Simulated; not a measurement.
An input and the part of its output that reports the observables at the nuclei.

The cell is a refined structure from the COD, relaxed with PBE at fixed cell and then changed (z compressed by 1 %).

```yaml
crystal:
  lattice:
    - [6.8558, 0.0, 0.0]
    - [0.0, 7.255, 0.0]
    - [-6.7019466848, 0.0, 10.0418009054]
  atoms:
    - { symbol: Na, position: [0.2876233476, 0.579082264, 0.760027209] }
    - { symbol: Na, position: [0.7123766524, 0.079082264, 0.739972791] }
    - { symbol: Na, position: [0.7123766524, 0.420917736, 0.239972791] }
    - { symbol: Na, position: [0.2876233476, 0.920917736, 0.260027209] }
    - { symbol: Na, position: [0.5, 0.0, 0.0] }
    - { symbol: Na, position: [0.5, 0.5, 0.5] }
    - { symbol: "Y", position: [0.0, 0.5, 0.0] }
    - { symbol: "Y", position: [0.0, 0.0, 0.5] }
    - { symbol: Cl, position: [0.9035778399, 0.4332761424, 0.7602967502] }
    - { symbol: Cl, position: [0.0964221601, 0.9332761424, 0.7397032498] }
    - { symbol: Cl, position: [0.0964221601, 0.5667238576, 0.2397032498] }
    - { symbol: Cl, position: [0.9035778399, 0.0667238576, 0.2602967502] }
    - { symbol: Cl, position: [0.2504544509, 0.194154908, 0.0805950895] }
    - { symbol: Cl, position: [0.7495455491, 0.694154908, 0.4194049105] }
    - { symbol: Cl, position: [0.7495455491, 0.805845092, 0.9194049105] }
    - { symbol: Cl, position: [0.2504544509, 0.305845092, 0.5805950895] }
    - { symbol: Cl, position: [0.3810539909, 0.6800969263, 0.0658499709] }
    - { symbol: Cl, position: [0.6189460091, 0.1800969263, 0.4341500291] }
    - { symbol: Cl, position: [0.6189460091, 0.3199030737, 0.9341500291] }
    - { symbol: Cl, position: [0.3810539909, 0.8199030737, 0.5658499709] }
kpoints:
  mp_grid: { grid: [5, 4, 3] }
scf:
  occupations: { method: fermi_dirac, width: 0.02 }
hamiltonian:
  xc: pbe
  pseudopotentials: { kind: paw }
output:
  forces: true
  stress: true
  populations: true
  efg:
    quadrupole_moments_barn: { Na: 0.104, Cl: -0.08112 }
    contact_densities: true
```

```sh
dft run input.yaml --threads 1 --pin off --max-ram 3072MiB --backend cpu --events-out ev --progress --plain --runs-dir out
```

Of the output, the block on the nuclei alone is shown; the set-up, the SCF iterations, energies, forces and stress are cut. One atom of each set with nearly equal values is shown.

```
--- PAW observables at the nuclei: V_zz in 10²¹ V/m², potentials from the cell's mean, atoms counted from 1 ---
  atom   1  Na V_zz =    -0.538026   η = 0.6009   by run symmetry: allowed   C_q = -1.3530 MHz
            electrostatic potential = -975.565404 V   contact ρ = 5903.980547 e/Å³
  atom   5  Na V_zz =    +0.302109   η = 0.5960   by run symmetry: allowed   C_q = +0.7597 MHz
            electrostatic potential = -975.945153 V   contact ρ = 5904.227680 e/Å³
  atom   7  Y  V_zz =    +1.318552   η = 0.4240   by run symmetry: allowed
            electrostatic potential = -5707.779773 V   contact ρ = 443892.389613 e/Å³
  atom   9  Cl V_zz =    -3.313141   η = 0.8559   by run symmetry: allowed   C_q = +6.4986 MHz
            electrostatic potential = -1773.159365 V   contact ρ = 24093.553168 e/Å³
  atom  13  Cl V_zz =    +4.204055   η = 0.4018   by run symmetry: allowed   C_q = -8.2461 MHz
            electrostatic potential = -1773.222280 V   contact ρ = 24093.571223 e/Å³
  atom  17  Cl V_zz =    +3.178160   η = 0.3506   by run symmetry: allowed   C_q = -6.2339 MHz
            electrostatic potential = -1773.148547 V   contact ρ = 24093.643584 e/Å³
```

The run took 76 s of wall time (76 s of CPU time) and 1.2 GiB at its peak, on 1 thread of Arm Neoverse V2 (aarch64; 8 cores open to the job, memory cap 3.0 GiB, no GPU), a shared host with a load of 0.3 a core.

Without spin–orbit coupling (the program notes it for Y) the gradients can shift by some per cent, and by up to a factor of two, as the program warns.
